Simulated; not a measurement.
## Si2P: from a guess to a relaxed structure

Level of theory: DFT PBE, scalar-relativistic, plane waves, PAW. Cutoff 420 eV, Gaussian smearing, Γ-centred meshes. Cell and atoms relax first on a coarse mesh, the cell is then made exact in the group found at 0.06 to 0.08 Å, and last on a converged mesh; the steps can't lower the symmetry of their start. No spin polarisation.

The guess for Si2P was proposed by analogy with related compounds (P-3m1, No. 164). Its size is a guess.

```xyz
6
Lattice="3.7500 0.0000 0.0000 -1.8750 3.2476 0.0000 0.0000 0.0000 9.2000" Properties=species:S:1:pos:R:3 pbc="T T T"
Si    0.0000    2.1651    2.7784
Si    1.8750    1.0825    6.4216
Si    0.0000    2.1651    0.4324
Si    1.8750    1.0825    8.7676
P     1.8750    1.0825    3.4960
P     0.0000    2.1651    5.7040
```

The zero of energy is the elements' standard structures at the same level; no fitted shifts are applied. The references include black phosphorus.

Q: Where does the relaxation end?

A: The symmetry stays P-3m1 (No. 164). The volume per atom grows by 20.0 %, from 18.7 to 22.4 Å³. The shortest distance goes from 2.28 Å (Si–P) to 2.29 Å (Si–Si). The ratio c/a of the conventional cell changes by a factor of 1.31. Conventional cell: a = 3.641 Å, c = 11.713 Å. Si on its first site is surrounded by 3 P at 2.32 Å and 1 Si at 2.37 Å; Si on its second site is surrounded by 4 Si at 2.29–2.37 Å; around P lie 3 Si at 2.32 Å.

```xyz
6
Lattice="3.6406 0.0000 0.0000 -1.8203 3.1528 0.0000 0.0000 0.0000 11.7126" Properties=species:S:1:pos:R:3 pbc="T T T"
Si    0.0000    2.1019    2.8148
Si    1.8203    1.0509    8.8978
Si    0.0000    2.1019    0.4485
Si    1.8203    1.0509   11.2641
P     1.8203    1.0509    3.7949
P     0.0000    2.1019    7.9177
```

Q: How does it come out in energy, and is it a metal?

A: The formation energy is −0.059 eV/atom and the gap on the 12×12×4 mesh of the 6-atom cell is 0.67 eV.

It lies below the elements, which doesn't yet make it stable against other compounds or structures.

The last run used Gaussian smearing of 0.02 eV. No dispersion correction is applied, so the spacing and binding between layers, chains or molecules are poorly described. Kohn–Sham gaps at this level usually fall short of measured ones. The reference form of P is held partly by dispersion forces, which this level lacks. A later test with randomly moved atoms came back to the same energy, though modes that don't fit the test's cell weren't probed.

Time and hardware: of two of the runs behind this (PBE cell relaxation; inputs of 6 atoms), the shorter took 18 s of wall time and the longer 65 s, on one thread of Intel Xeon Platinum 8488C (Sapphire Rapids). Launch command: `dft run input.yaml --threads 1 --pin off --max-ram 2560MiB --backend cpu --events-out ev --progress --plain --runs-dir out`. The hosts were shared, and the program was a development build.
